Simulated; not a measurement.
The elements of this relaxed trial crystal are hidden behind letters.

```
lattice vectors (Å)
  -2.9254    2.9254    5.8334
   2.9254   -2.9254    5.8334
   2.9254    2.9254   -5.8334
fractional positions
X 0.2500 0.7500 0.5000
X 0.7500 0.2500 0.5000
X 0.5000 0.5000 0.0000
Z 0.0000 0.0000 0.0000
Q 0.3939 0.8674 0.0000
Q 0.8674 0.3939 0.0000
Q 0.1326 0.1326 0.5266
Q 0.6061 0.6061 0.4734
```

All numbers below come from DFT PBE, scalar-relativistic, plane waves, PAW. The final run on the 8-atom cell used 420 eV, a Γ-centred 8×8×8 mesh, 0.02 eV smearing and no spin polarisation.

| Property | Result |
| --- | --- |
| Space group | I-42m (No. 121) |
| Conventional cell | a = 5.851 Å, c = 11.667 Å |
| Volume per atom | 24.96 Å³ |
| Density | 5.19 g/cm³ |
| Energy over the elements | −0.686 eV/atom |
| Gap on the 8×8×8 mesh of the 8-atom cell | 0.93 eV |

Energies are uncorrected and count from the elements' standard states at the same level.

**Question.** X is a d-block element of period 4, Z is a d-block element of period 5 and Q is a p-block element of period 4. Which elements are they?

**Answer.** X = Zn, Z = Cd, Q = Se, so the formula is Zn3CdSe4. Density times volume gives a mean mass of 5.19 × 24.96/1.6605 = 78.0 u per atom, and this set has 78.1 u. Zn on a site of symmetry -4 is surrounded by 4 Se at 2.50 Å; Cd is surrounded by 4 Se at 2.66 Å; Se is surrounded by 3 Zn at 2.48–2.50 Å and 1 Cd at 2.66 Å; 1 more site not described. Other sets within the hints have nearly the same mass, so mass alone doesn't settle it; this one was computed.

Kohn–Sham gaps at this level usually fall short of measured ones. A later test with randomly moved atoms came back to the same energy, though modes that don't fit the test's cell weren't probed.

Of two of the runs behind this (PBE cell relaxation; inputs of 8 atoms), the shorter took 23 s of wall time and the longer 2.5 min, on one thread of Intel Xeon 6975P-C (Granite Rapids). Launch command: `dft run input.yaml --threads 1 --pin off --max-ram 2560MiB --backend cpu --events-out ev --progress --plain --runs-dir out`. The hosts were shared with other jobs. The program was a development build.
